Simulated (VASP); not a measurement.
A run of VASP 6.6.1 is set up as follows.

File INCAR:

```
PREC = Accurate ; ENCUT = 520
EDIFF = 1E-6 ; ISMEAR = -1
SIGMA = 0.05 ; LREAL = F
LASPH = T ; NELM = 100
ALGO = Fast ; ISIF = 2
LWAVE = F ; LCHARG = F
GGA = PE ; NBANDS = 41
```

KPOINTS

```
Automatic mesh
0
Gamma
  4 4 2
```

File POSCAR:

```
Si3O8
1.0
   -2.1892990000      2.2075930000      3.3618700000
    4.5355250000      0.0059860000      0.0989250000
    2.2012710000      6.9158030000     -3.5460690000
O Si
8 3
Direct
    0.2873520485      0.2980168008      0.0670053356
    0.8285075963      0.2854610768      0.5666003876
    0.2248267644      0.1443201261      0.4866268036
    0.7297409582      0.1175875708      0.9863673227
    0.0649115902      0.9765551253      0.8048267091
    0.5590520952      0.9582981757      0.3157234431
    0.3828387011      0.6072824213      0.6413584613
    0.9237738389      0.6578462307      0.1377804533
    0.0007258353      0.0053295471      0.9984916789
    0.5047923027     -0.0022911076      0.5026916991
    0.6244491683      0.2534868260      0.1301057903
```

Potentials or basis: VASP PAW PBE potentials, release 64 (O, Si).

Run with:

```bash
$ cat potpaw_PBE.64/O/POTCAR potpaw_PBE.64/Si/POTCAR > POTCAR
$ mpirun -np 1 vasp_std > vasp.out
```

Q: Estimate the pressure.

A: 5.2 GPa.

Q: What does it give for the band gap on the k mesh?

A: None (metal or under the smearing width).

Q: Predict the largest force.

A: 4.619 eV/Å.

Forces in eV/Å, atoms in the order of the input:
```
O   -0.151  3.094  2.510
O    0.142  0.266 -0.574
O   -0.181  0.398  1.021
O    3.110 -1.690 -2.909
O   -0.569 -0.060 -0.130
O    0.548 -1.234  1.115
O    0.439  0.095  0.548
O   -3.692  0.044 -2.775
Si  -1.084 -1.518  2.767
Si  -0.074  0.902 -1.848
Si   1.512 -0.296  0.275
```

Caveat: the k mesh is coarse (spacing up to 0.41 Å⁻¹), so the values aren't converged.

The PBE single point behind this (11 atoms in its input) took 95 s (wall time) on one MPI rank of Intel Xeon 6975P-C (Granite Rapids). The host was shared, so the time is rough.
